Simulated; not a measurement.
## B started on a Hf site and a Sr vacancy, 3.56 Å apart on the ideal sites in cubic perovskite SrHfO3, 39 atoms, charge 0

All numbers come from an electronic-structure code (PAW, plane waves, no spin–orbit coupling) at the single k point (¼, ¼, ¼) without its symmetry partners. The atoms were relaxed with PBEsol in a fixed cell; other functionals are single points on those atoms unless said otherwise. The valence top and gap of the host come from its small cell on a dense mesh, with the band extrema sought between the mesh points, lined up by the mean potential, PBEsol gap 3.72 eV, HSE06 gap 5.38 eV, r²SCAN gap 4.39 eV.

Relaxed structure:

```
Sr B Hf O
1.0
     8.21113    0.00000    0.00000
     0.00000    8.21113    0.00000
     0.00000    0.00000    8.21113
Sr B Hf O
7 1 7 24
Direct
  0.99695 0.98682 0.51009
  0.00485 0.51970 0.02823
  0.99789 0.50623 0.51358
  0.51957 0.98581 0.96457
  0.49085 0.03128 0.49911
  0.50490 0.50026 0.98592
  0.50104 0.51430 0.48646
  0.31589 0.15120 0.18171
  0.23766 0.24102 0.77654
  0.24838 0.77336 0.25292
  0.25012 0.74172 0.75057
  0.73145 0.24497 0.24554
  0.75451 0.24735 0.74548
  0.74864 0.76476 0.25236
  0.75507 0.74371 0.74889
  0.26221 0.19568 0.02856
  0.31467 0.28076 0.54672
  0.27478 0.77195 0.00259
  0.24649 0.71281 0.49754
  0.72325 0.22824 0.99517
  0.69884 0.27488 0.49996
  0.72853 0.75835 0.00109
  0.75716 0.70987 0.49876
  0.95426 0.34343 0.26386
  0.00066 0.22330 0.69944
  0.99996 0.73325 0.25658
  0.00276 0.76415 0.73047
  0.47290 0.19694 0.22801
  0.49416 0.27012 0.77285
  0.50100 0.80321 0.27340
  0.50078 0.70129 0.74174
  0.23605 0.03378 0.27672
  0.28410 0.99062 0.73399
  0.28263 0.54063 0.18256
  0.21355 0.49196 0.80717
  0.77749 0.00879 0.29706
  0.71713 0.99408 0.71825
  0.70021 0.50300 0.23034
  0.78986 0.49280 0.77650
```

Chemical potentials μ are those of reference phases of the elements at zero temperature by the same functional (the usual solids, diamond for C, grey Sn, and the molecules H2, N2, O2, F2, Cl2, Br2 and S8).

```
functional  E(defect) − E(host) − Σ nμ + q·E_VBM (eV)  monopole (eV)  alignment (eV)  formation energy at E_F = VBM (eV)  moment (μB)             wall time, shared host
    PBEsol                                      14.33           0.00            0.00                               14.33          3.0  64 s on NVIDIA GB300 (relaxation)
```

Estimate the formation energy and moment that HSE06 gives on these atoms.

15.00 eV at E_F = VBM, moment 3.0 μB. r²SCAN gives 15.40 eV.

HSE06 one-electron levels near the gap (the ten most localised at most), from the host's valence top:

| level (eV) | spin | filling | atoms sharing it | element of the atom with most weight |
| --- | --- | --- | --- | --- |
| 1.46 | down | 0.00 | 2.9 | O |
| 1.82 | down | 0.00 | 3.1 | O |
| 2.14 | down | 0.00 | 3.0 | O |

r²SCAN one-electron levels near the gap (the ten most localised at most), from the host's valence top:

```
level (eV)  spin  filling  atoms sharing it  element of the atom with most weight
      0.31  down     0.00               3.2                                     O
      0.61  down     0.00               3.2                                     O
      0.90  down     0.00               3.0                                     O
```

The charge may sit partly in a band of the host, at the cell's one k point and not at the band edge; then the formation energy is too high and the charge correction doesn't apply as it stands.

PBEsol tends to spread a hole over several anions where a hybrid would trap it on one, and single points on PBEsol atoms lack that distortion.

All elements are taken at their own reference at once; growth conditions shift these energies, within the limits that competing phases set.

The ideal cubic host may itself distort, and that gain is in these energies.

One k point and a cell of this size can leave errors of several tenths of an eV in such numbers.
